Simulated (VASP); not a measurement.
## SiO2 (Stishovite): which input changes matter

Which changes to a sound input spoil a run on SiO2 (Stishovite), which are harmless, and which give a warning? All runs use PBEsol. The start is a cell from a database of measured crystal structures.

Program: VASP 6.6.1. Level of theory: PBEsol; plane waves and PAW (Si, O). Results are calculated unless marked as measured.

## 1. The starting structure

The structure is tetragonal, space group P4_2/mnm (No. 136). Conventional cell: a = 4.177 Å, b = 4.177 Å, c = 2.665 Å, α = 90.00°, β = 90.00°, γ = 90.00°. Nearest to Si lie 6 O at 1.76 to 1.81 Å. Nearest to O lie 3 Si at 1.76 to 1.81 Å. Farther neighbours and most contacts between anions are not listed.

As a file:

```xyz
6
Lattice="4.1773 0.0000 0.0000 0.0000 4.1773 0.0000 0.0000 0.0000 2.6652" Properties=species:S:1:pos:R:3 pbc="T T T"
Si    0.0000    0.0000    0.0000
Si    2.0886    2.0886    1.3326
O     1.2778    1.2778    0.0000
O     0.8108    3.3665    1.3326
O     2.8995    2.8995    0.0000
O     3.3665    0.8108    1.3326
```

## 2. Reference run

A single point gives energy, forces and stress at these settings. PBEsol restores the gradient expansion of exchange and is tuned for the cells of solids.

The input, INCAR:

```
SYSTEM = SiO2
PREC = Accurate
ENCUT = 520
EDIFF = 1E-06
NELM = 100
ISMEAR = -1
SIGMA = 0.05
LREAL = .FALSE.
ALGO = Normal
GGA = PS
NBANDS = 22
LORBIT = 11
LWAVE = .FALSE.
LCHARG = .FALSE.
KPAR = 4
ISIF = 2
```

The input, POSCAR:

```
SiO2
1.0
    4.1773000000      0.0000000000      0.0000000000
    0.0000000000      4.1773000000      0.0000000000
    0.0000000000      0.0000000000      2.6652000000
Si O
2 4
Direct
    0.0000000000      0.0000000000      0.0000000000
    0.5000000000      0.5000000000      0.5000000000
    0.3059000000      0.3059000000      0.0000000000
    0.1941000000      0.8059000000      0.5000000000
    0.6941000000      0.6941000000      0.0000000000
    0.8059000000      0.1941000000      0.5000000000
```

The input, KPOINTS:

```
Automatic mesh
0
Gamma
6 6 8
0 0 0
```

The projector-augmented-wave data sets are Si and O (PBE family, release 64).

On the command line:

```bash
$ mpirun -np 4 vasp_std
```

The program printed:

```text
[banner, memory and clock lines left out]
running    4 mpi-ranks, on    1 nodes
 distrk:  each k-point on    1 cores,    4 groups
 distr:  one band on    1 cores,    1 groups

 POSCAR found type information on POSCAR SiO
 POSCAR found :  2 types and       6 ions
|                                                                             |
|               ----> ADVICE to this user running VASP <----                  |
|                                                                             |
|     You enforced a specific xc type in the INCAR file but a different       |
|     [... a line on the potential file left out ...]
|     I HOPE YOU KNOW WHAT YOU ARE DOING!                                     |
|                                                                             |

 LDA part: xc-table for (Slater+PW92), standard interpolation
 POSCAR, INCAR and KPOINTS ok, starting setup
 FFT: planning ... GRIDC
 FFT: planning ... GRID_SOFT
 FFT: planning ... GRID
 WAVECAR not read
 entering main loop
       N       E                     dE             d eps       ncg     rms          rms(c)
DAV:   1     0.146398562179E+03    0.14640E+03   -0.17966E+04  2208   0.140E+03
DAV:   2    -0.463092057969E+02   -0.19271E+03   -0.18503E+03  2878   0.301E+02
DAV:   3    -0.531475504550E+02   -0.68383E+01   -0.68123E+01  2794   0.574E+01
DAV:   4    -0.531961318903E+02   -0.48581E-01   -0.48556E-01  2728   0.557E+00
DAV:   5    -0.531966231516E+02   -0.49126E-03   -0.49122E-03  2752   0.523E-01    0.172E+01
DAV:   6    -0.490065215981E+02    0.41901E+01   -0.14411E+01  2608   0.258E+01    0.816E+00
DAV:   7    -0.489769899097E+02    0.29532E-01   -0.49892E-01  2602   0.462E+00    0.301E+00
DAV:   8    -0.489682153243E+02    0.87746E-02   -0.18311E-02  2626   0.132E+00    0.995E-01
DAV:   9    -0.489684123076E+02   -0.19698E-03   -0.46911E-03  2716   0.670E-01    0.262E-01
DAV:  10    -0.489685119339E+02   -0.99626E-04   -0.31071E-04  2638   0.144E-01    0.372E-02
DAV:  11    -0.489684952283E+02    0.16706E-04   -0.67401E-05  2728   0.608E-02    0.742E-03
DAV:  12    -0.489684953117E+02   -0.83478E-07   -0.53095E-06  2578   0.169E-02
   1 F= -.48968495E+02 E0= -.48968495E+02  d E =-.237497E-10
```

The job ended after 5.2 s (4 MPI ranks of AMD EPYC 9R45, shared host; peak memory 0.59 GiB; 19 s of CPU time).

The logs omit lines about the potential files and the build; timing stands in the text.

OUTCAR, selected parts (step 2):

```text
ion  position               nearest neighbor table
   1  0.000  0.000  0.000-   4 1.76   6 1.76   4 1.76   6 1.76   5 1.81   3 1.81
   2  0.500  0.500  0.500-   3 1.76   5 1.76   3 1.76   5 1.76   4 1.81   6 1.81
   3  0.306  0.306  0.000-   2 1.76   2 1.76   1 1.81
   4  0.194  0.806  0.500-   1 1.76   1 1.76   2 1.81
   5  0.694  0.694  0.000-   2 1.76   2 1.76   1 1.81
   6  0.806  0.194  0.500-   1 1.76   1 1.76   2 1.81

  LATTYP: Found a simple tetragonal cell.
 ALAT       =     4.1773000000
 C/A-ratio  =     0.6380197735

 Subroutine GETGRP returns: Found 16 space group operations
 (whereof  8 operations were pure point group operations)

The static configuration has the point symmetry D_2h.
 The point group associated with its full space group is D_4h.

 Found     50 irreducible k-points:

   k-points           NKPTS =     50   k-points in BZ     NKDIM =     50   number of bands    NBANDS=     22

   dimension x,y,z NGX =    32 NGY =   32 NGZ =   20
   dimension x,y,z NGXF=    64 NGYF=   64 NGZF=   40

   ENCUT  =  520.0 eV  38.22 Ry    6.18 a.u.   7.77  7.77  4.96*2*pi/ulx,y,z

   NELECT =      32.0000    total number of electrons

 k-points in reciprocal lattice and weights: Automatic mesh
   0.00000000  0.00000000  0.00000000       0.003
   0.16666667  0.00000000  0.00000000       0.014
   0.33333333  0.00000000  0.00000000       0.014
   0.50000000  0.00000000  0.00000000       0.007
   0.16666667  0.16666667  0.00000000       0.014
   0.33333333  0.16666667  0.00000000       0.028
   0.50000000  0.16666667  0.00000000       0.014
   0.33333333  0.33333333  0.00000000       0.014
   0.50000000  0.33333333  0.00000000       0.014
[...]
0.50000000  0.33333333  0.50000000       0.014
   0.50000000  0.50000000  0.50000000       0.003

 average (electrostatic) potential at core
       1 -80.8584       2 -80.8584       3 -66.6923       4 -66.6923       5 -66.6923
       6 -66.6923

 E-fermi :   9.1792

 k-point     1 :       0.0000    0.0000    0.0000
  band No.  band energies     occupation
    ...
     12       5.0198      2.00000
     13       5.6579      2.00000
     14       7.3006      2.00000
     15       7.3006      2.00000
     16       8.1973      2.00000
     17      13.7801      0.00000
     18      14.7269      0.00000
     19      16.5502      0.00000
     20      16.5502      0.00000
     21      19.0527      0.00000
    ...

 k-point     2 :       0.1667    0.0000    0.0000
  band No.  band energies     occupation
    ...
     12       5.0837      2.00000
     13       5.6993      2.00000
     14       6.7035      2.00000
     15       7.2508      2.00000
     16       7.9751      2.00000
     17      14.2198      0.00000
     18      14.9773      0.00000
     19      16.6026      0.00000
     20      16.6376      0.00000
     21      19.5061      0.00000
    ...

 k-point     3 :       0.3333    0.0000    0.0000
  band No.  band energies     occupation
    ...
     12       5.2554      2.00000
     13       5.3876      2.00000
     14       5.6524      2.00000
     15       7.1346      2.00000
     16       7.4500      2.00000
     17      15.1424      0.00000
     18      15.6062      0.00000
     19      16.8263      0.00000
     20      16.9779      0.00000
     21      19.4025      0.00000
    ...

  Total        1.2198041      1.2198041      1.9100133      0.0000000      0.0000000      0.0000000
  in kB       42.0222711     42.0222711     65.7999926      0.0000000      0.0000000      0.0000000
  external PRESSURE =      49.9481783 kB  Pullay stress =       0.0000000 kB

  energy-cutoff  :      520.00
  volume of cell :       46.51
      direct lattice vectors                 reciprocal lattice vectors
     4.177300000  0.000000000  0.000000000     0.239389079  0.000000000  0.000000000
     0.000000000  4.177300000  0.000000000     0.000000000  0.239389079  0.000000000
     0.000000000  0.000000000  2.665200000     0.000000000  0.000000000  0.375206363

 POSITION                                       TOTAL-FORCE (eV/Angst)
 -----------------------------------------------------------------------------------
      0.00000      0.00000      0.00000         0.000000      0.000000      0.000000
      2.08865      2.08865      1.33260         0.000000      0.000000      0.000000
      1.27784      1.27784      0.00000        -0.061237     -0.061237      0.000000
      0.81081      3.36649      1.33260         0.061237     -0.061237      0.000000
      2.89946      2.89946      0.00000         0.061237      0.061237      0.000000
      3.36649      0.81081      1.33260        -0.061237      0.061237      0.000000
 -----------------------------------------------------------------------------------
    total drift:                                0.000000      0.000000     -0.000000

  FREE ENERGIE OF THE ION-ELECTRON SYSTEM (eV)
  ---------------------------------------------------
  free  energy   TOTEN  =       -48.9684953117 eV

  energy  without entropy=      -48.9684953117  energy(sigma->0) =      -48.96849531

 total charge
# of ion       s       p       d       tot
------------------------------------------
    1        0.592   0.885   0.000   1.477
    2        0.592   0.885   0.000   1.477
    3        1.545   3.677   0.000   5.222
    4        1.545   3.677   0.000   5.222
    5        1.545   3.677   0.000   5.222
    6        1.545   3.677   0.000   5.222
--------------------------------------------------
tot          7.365  16.478   0.000  23.843

[... 3 further parts left out ...]
```

The gap is read on the k-mesh alone, so it is an upper bound where the band edges lie off the mesh. The PAW data sets were made with PBE, which is usual practice but a small mismatch for other functionals. At this level the cell is under a pressure of 5.0 GPa, so at these settings it is away from equilibrium.

A gap read on the k-mesh alone can miss the band edges.

Numbers from this step:

* SCF cycles: 12
* electrons: 32
* bands: 22
* irreducible k-points: 50
* symmetry operations: 16
* free energy (TOTEN): -48.97 eV
* Fermi energy: 9.179 eV
* pressure: 4.995 GPa
* metallic: no
* valence top at k: 0, 0, 0
* conduction bottom at k: 0, 0, 0
* least direct gap at k: 0, 0, 0
* gap on the k-mesh: 5.583 eV
* least direct gap on the k-mesh: 5.583 eV

Force by atom:

| atom | x (eV/Å) | y (eV/Å) | z (eV/Å) | size |
| --- | --- | --- | --- | --- |
| Si1 | 0.0000 | 0.0000 | 0.0000 | 0.0000 |
| Si2 | 0.0000 | 0.0000 | 0.0000 | 0.0000 |
| O3 | -0.0612 | -0.0612 | 0.0000 | 0.0866 |
| O4 | 0.0612 | -0.0612 | 0.0000 | 0.0866 |
| O5 | 0.0612 | 0.0612 | 0.0000 | 0.0866 |
| O6 | -0.0612 | 0.0612 | 0.0000 | 0.0866 |

The pressure is 4.99 GPa and the largest force 0.087 eV/Å, so the cell is not at a minimum at these settings.

## 3. Total energy, forces and stress (PBEsol), changed input

A single point gives energy, forces and stress at these settings. Some settings are moved from the usual, to see what they do.

Changes to INCAR since step 2:

```diff
@@ -5,4 +5,4 @@
 NELM = 100
-ISMEAR = -1
-SIGMA = 0.05
+ISMEAR = 1
+SIGMA = 0.2
 LREAL = .FALSE.
```

POSCAR is that of step 2.

KPOINTS is that of step 2.

On the command line:

```bash
$ mpirun -np 4 vasp_std
```

The program printed:

```text
[banner, memory and clock lines left out]
running    4 mpi-ranks, on    1 nodes
 distrk:  each k-point on    1 cores,    4 groups
 distr:  one band on    1 cores,    1 groups

 POSCAR found type information on POSCAR SiO
 POSCAR found :  2 types and       6 ions
 [... a notice as in an earlier step ...]

 LDA part: xc-table for (Slater+PW92), standard interpolation
 POSCAR, INCAR and KPOINTS ok, starting setup
 FFT: planning ... GRIDC
 FFT: planning ... GRID_SOFT
 FFT: planning ... GRID
 WAVECAR not read
 entering main loop
       N       E                     dE             d eps       ncg     rms          rms(c)
DAV:   1     0.146402352390E+03    0.14640E+03   -0.17966E+04  2208   0.140E+03
DAV:   2    -0.463090311187E+02   -0.19271E+03   -0.18502E+03  2878   0.301E+02
DAV:   3    -0.531472732494E+02   -0.68382E+01   -0.68122E+01  2794   0.574E+01
DAV:   4    -0.531958521079E+02   -0.48579E-01   -0.48554E-01  2728   0.557E+00
DAV:   5    -0.531963433067E+02   -0.49120E-03   -0.49115E-03  2752   0.523E-01    0.172E+01
DAV:   6    -0.490064177400E+02    0.41899E+01   -0.14410E+01  2608   0.258E+01    0.816E+00
DAV:   7    -0.489768801722E+02    0.29538E-01   -0.49893E-01  2602   0.462E+00    0.301E+00
DAV:   8    -0.489681053971E+02    0.87748E-02   -0.18310E-02  2626   0.132E+00    0.995E-01
DAV:   9    -0.489683023105E+02   -0.19691E-03   -0.46908E-03  2716   0.670E-01    0.262E-01
DAV:  10    -0.489684019368E+02   -0.99626E-04   -0.31073E-04  2638   0.144E-01    0.372E-02
DAV:  11    -0.489683852280E+02    0.16709E-04   -0.67413E-05  2728   0.609E-02    0.742E-03
DAV:  12    -0.489683853114E+02   -0.83452E-07   -0.53095E-06  2578   0.169E-02
   1 F= -.48968385E+02 E0= -.48968592E+02  d E =0.619664E-03
```

Elapsed: 5.4 s, on 4 MPI ranks; peak memory 0.58 GiB; 19 s of CPU time.

From OUTCAR (step 3):

```text
 Found     50 irreducible k-points:

   NELECT =      32.0000    total number of electrons

 E-fermi :   8.2496

 k-point     1 :       0.0000    0.0000    0.0000
  band No.  band energies     occupation
    ...
     12       5.0198      2.00000
     13       5.6578      2.00000
     14       7.3006      2.00000
     15       7.3006      2.00000
     16       8.1972      1.42690
     17      13.7801      0.00000
     18      14.7269      0.00000
     19      16.5502      0.00000
     20      16.5502      0.00000
     21      19.0527      0.00000
    ...

 k-point     2 :       0.1667    0.0000    0.0000
  band No.  band energies     occupation
    ...
     12       5.0837      2.00000
     13       5.6992      2.00000
     14       6.7035      2.00000
     15       7.2508      2.00000
     16       7.9751      2.06545
     17      14.2198      0.00000
     18      14.9773      0.00000
     19      16.6025      0.00000
     20      16.6376      0.00000
     21      19.5061      0.00000
    ...

  Total        1.2188292      1.2188292      1.9101571      0.0000000      0.0000000      0.0000000
  in kB       41.9886886     41.9886886     65.8049454      0.0000000      0.0000000      0.0000000
  external PRESSURE =      49.9274408 kB  Pullay stress =       0.0000000 kB

 POSITION                                       TOTAL-FORCE (eV/Angst)
 -----------------------------------------------------------------------------------
      0.00000      0.00000      0.00000         0.000000      0.000000      0.000000
      2.08865      2.08865      1.33260         0.000000      0.000000      0.000000
      1.27784      1.27784      0.00000        -0.061320     -0.061320      0.000000
      0.81081      3.36649      1.33260         0.061320     -0.061320      0.000000
      2.89946      2.89946      0.00000         0.061320      0.061320      0.000000
      3.36649      0.81081      1.33260        -0.061320      0.061320      0.000000
 -----------------------------------------------------------------------------------
    total drift:                                0.000000      0.000000     -0.000000

  FREE ENERGIE OF THE ION-ELECTRON SYSTEM (eV)
  ---------------------------------------------------
  free  energy   TOTEN  =       -48.9683853114 eV

  energy  without entropy=      -48.9690049751  energy(sigma->0) =      -48.96859187

[... 12 parts as in an earlier step ...]

[... 3 further parts left out ...]
```

Methfessel-Paxton smearing is not meant for a cell with a gap.

Numbers from this step:

* energy at zero smearing: -48.97 eV
* Fermi energy: 8.250 eV
* pressure: 4.993 GPa

Force by atom:

| atom | x (eV/Å) | y (eV/Å) | z (eV/Å) | size |
| --- | --- | --- | --- | --- |
| Si1 | 0.0000 | 0.0000 | 0.0000 | 0.0000 |
| Si2 | 0.0000 | 0.0000 | 0.0000 | 0.0000 |
| O3 | -0.0613 | -0.0613 | 0.0000 | 0.0867 |
| O4 | 0.0613 | -0.0613 | 0.0000 | 0.0867 |
| O5 | 0.0613 | 0.0613 | 0.0000 | 0.0867 |
| O6 | -0.0613 | 0.0613 | 0.0000 | 0.0867 |

Against the reference run the energy at zero smearing moves by -0.02 meV an atom and the pressure by -0.00 GPa.

## 4. Total energy, forces and stress (PBEsol), changed input, try 2

This step: PBEsol, spin-polarised from a ferromagnetic start; plane waves and PAW (Si, O) (VASP 6.6.1).

This run is made with a changed input; what comes of it follows.

Changes to INCAR since step 3:

```diff
@@ -4,5 +4,5 @@
 EDIFF = 1E-06
-NELM = 100
-ISMEAR = 1
-SIGMA = 0.2
+NELM = 76
+ISMEAR = -1
+SIGMA = 0.05
 LREAL = .FALSE.
@@ -16 +16,3 @@
 ISIF = 2
+ISPIN = 2
+MAGMOM = 1.0 1.0 1.0 1.0 1.0
```

POSCAR is that of step 3.

KPOINTS is that of step 3.

On the command line:

```bash
$ mpirun -np 4 vasp_std
```

The program printed:

```text
running    4 mpi-ranks, on    1 nodes
[...]
-----------------------------------------------------------------------------
|                                                                             |
|     EEEEEEE  RRRRRR   RRRRRR   OOOOOOO  RRRRRR      ###     ###     ###     |
|     E        R     R  R     R  O     O  R     R     ###     ###     ###     |
|     E        R     R  R     R  O     O  R     R     ###     ###     ###     |
|     EEEEE    RRRRRR   RRRRRR   O     O  RRRRRR       #       #       #      |
|     E        R   R    R   R    O     O  R   R                               |
|     E        R    R   R    R   O     O  R    R      ###     ###     ###     |
|     EEEEEEE  R     R  R     R  OOOOOOO  R     R     ###     ###     ###     |
|                                                                             |
|     ERROR: You have set 5 value(s) for MAGMOM; however for                  |
|     spin-polarized calculations (ISPIN=2), MAGMOM has to be a list of       |
|     NIONS values. NIONS=6 in your calculation.                              |
|                                                                             |
|       ---->  I REFUSE TO CONTINUE WITH THIS SICK JOB ... BYE!!! <----       |
|                                                                             |
 -----------------------------------------------------------------------------

1
1
1
1
```

The job ended after 4.6 s (4 MPI ranks).

The input was rejected at the start.

VASP's message: “ERROR: You have set 5 value(s) for MAGMOM; however for spin-polarized calculations (ISPIN=2), MAGMOM has to be a list of”. No number of this run is used.

The fault in the input: wrong count of starting moments (ISPIN = 2 and MAGMOM = "1.0 1.0 1.0 1.0 1.0"). MAGMOM needs one number an atom.

(Continued in part 2 of 3.)

[Lines on the potential files, build, host, timing and source positions are cut from VASP's logs without a mark.]

[Logs are printed without paths, hosts, clocks, repeated set-up lines and the standing remarks that a program may print on its own settings, such as how far it seeks lower states.]

[Hosts, paths, dates, database ids (printed as entryN), source tags and the programs' standing remarks are cut or masked in the printed files.]

[A measured line is paired with the nearest computed mode of its activity, which favours agreement.]

[In band tables of VASP the shares of atoms and orbitals are scaled to a sum of 1 inside the atoms' spheres.]
